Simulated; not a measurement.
Method: DFT PBE, scalar-relativistic, plane waves, PAW. All cells share a 420 eV cutoff and Γ-centred k meshes spaced at most about 0.3 Å⁻¹ (about 0.25 or finer for metals, 2π included). No spin polarisation.

All energies are static (0 K, no zero-point motion).

Two forms of In₇S were relaxed alike.

A. Space group Im-3m (No. 229), cubic, a = 7.513 Å. In on a site of symmetry 4/mmm is surrounded by 8 In at 3.25 Å, 2 S at 3.76 Å and 4 In at 3.76 Å; In on a site of symmetry -3m has 2 S at 3.25 Å, 6 In at 3.25 Å and 6 In at 3.76 Å; around S lie 8 In at 3.25 Å and 6 In at 3.76 Å.

B. Space group P4/nmm (No. 129), tetragonal, a = 4.077 Å, c = 26.118 Å. Around In on its first site lie 10 In at 3.30–3.36 Å and 4 In at 4.08 Å; In on its second site has 10 In at 3.30–3.36 Å and 4 In at 4.08 Å; In on its third site is surrounded by 4 In at 3.20 Å, 5 In at 3.45–3.52 Å, 1 In at 3.78 Å and 4 In at 4.08 Å; In on its fourth site has 10 In at 3.29–3.45 Å and 4 In at 4.08 Å; S has 6 In at 2.69–2.90 Å; 3 more sites not described.

Problem. Which would you expect to be lower, and how large is the difference?

Solution. B is lower, by 66 meV/atom. A has In and S ordered on bcc sites, space group Im-3m (No. 229), 26.5 Å³/atom and no gap on its mesh; B has space group P4/nmm (No. 129), 27.1 Å³/atom and no gap. Counting In atoms around S (those within 1.25 times the shortest such distance or 1.15 times the sum of covalent radii, 1.27 where that leaves under three; a plus sign parts nearer from farther groups; the shortest distance is added where it exceeds 1.18 times the sum of covalent radii), A has S 8+6 from 3.3 Å and B has S 6. Both come from invented guesses. The lowest form computed isn't among them: it has space group P-3m1 (No. 164), 28.2 Å³/atom and lies 4 meV/atom below the best shown.

Cells relaxed within their symmetry can be saddle points. Some structure types and database cells were kept out of the candidates from the start, so a known form may be missing.
